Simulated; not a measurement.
TiW5C6: balancing the decomposition

Level of theory: DFT PBE, scalar-relativistic, plane waves, PAW. Settings: cutoff 420 eV, Γ-centred meshes spaced at most about 0.3 Å⁻¹, and about 0.25 Å⁻¹ or finer for metals (2π included), Gaussian smearing. Spin is collinear in cells that carry moments; the others ran without spin or lost their moments.

Formation energies are uncorrected and refer to the elements' standard structures at the same level.

Temperature and zero-point effects are left out. These runs have no spin–orbit coupling, which can matter for W. The reference form of C is held partly by dispersion forces, which this level lacks. Another magnetic order may lie lower.

A trial structure of TiW5C6 (reached from: Ti and W ordered on tungsten carbide sites; relaxed: space group P-6m2 (No. 187), a = 2.933 Å, c = 16.998 Å) has a formation energy of -0.147 eV/atom. At its composition the lowest mixture among the elements and 8 reference phases computed alike (others may be missing) consists of these:

```tsv
phase	source	ΔE_f (eV/atom)
TiC (Fm-3m)	textbook type	-0.831
WC (P-6m2)	Materials Project	-0.145
```

**Question.** Write the balanced decomposition and find its energy per atom, per formula unit and per mole of formula units.

**Answer.** Balancing Ti, W and C gives TiW5C6 → TiC + 5 WC. The left side holds 12 atoms, and the products take 2/12 (TiC) and 10/12 (WC) of them. The mixture therefore lies at 2/12 × (-0.831) + 10/12 × (-0.145) = -0.259 eV/atom. The reaction energy is -0.259 − (-0.147) = -0.112 eV/atom. Times 12 atoms that is -1.344 eV per TiW5C6, and times 96.485 it is -130 kJ per mole of TiW5C6. Decomposition is downhill, so the trial structure is unstable against this mixture.
